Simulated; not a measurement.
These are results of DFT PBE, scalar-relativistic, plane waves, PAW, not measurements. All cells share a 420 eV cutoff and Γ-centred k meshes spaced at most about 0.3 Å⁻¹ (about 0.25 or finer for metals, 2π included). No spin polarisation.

All energies are static (0 K, no zero-point motion).

Two forms of TiAl2N3 were relaxed alike.

A.

Space group P-3m1 (No. 164). a = 2.906 Å, b = 2.906 Å, c = 7.266 Å, α = 90.00°, β = 90.00°, γ = 120.00°
| atom | site | symmetry | x | y | z |
| --- | --- | --- | --- | --- | --- |
| Ti | 1b | -3m. | 0.0000 | 0.0000 | 0.5000 |
| Al | 2d | 3m. | 0.6667 | 0.3333 | 0.8378 |
| N | 2d | 3m. | 0.3333 | 0.6667 | 0.6813 |
| N | 1a | -3m. | 0.0000 | 0.0000 | 0.0000 |

B.

Space group I-4m2 (No. 119). a = 3.171 Å, b = 3.171 Å, c = 13.428 Å, α = 90.00°, β = 90.00°, γ = 90.00°
| atom | site | symmetry | x | y | z |
| --- | --- | --- | --- | --- | --- |
| Ti | 2b | -4m2 | 0.5000 | 0.5000 | 0.0000 |
| Al | 4e | 2mm. | 0.5000 | 0.5000 | 0.3312 |
| N | 4f | 2mm. | 0.5000 | 0.0000 | 0.4120 |
| N | 2c | -4m2 | 0.0000 | 0.5000 | 0.2500 |

Question: Which is lower in energy, and by how much?

Answer: A is lower, by 68 meV/atom. A has Ti and Al ordered on rock salt sites, space group P-3m1 (No. 164), 8.9 Å³/atom and no gap on its mesh; B has Ti and Al ordered on zinc blende sites, space group I-4m2 (No. 119), 11.2 Å³/atom and no gap. Counting N atoms around Al and Ti (those within 1.25 times the shortest such distance or 1.15 times the sum of covalent radii, 1.27 where that leaves under three), A has Ti 6, Al 6 and B has Ti 4, Al 4. The denser one is the lower, and pressure would at first widen the difference. Both come from invented guesses. Shaken at random and relaxed again, B came back.

Cells without such a test can be saddle points.
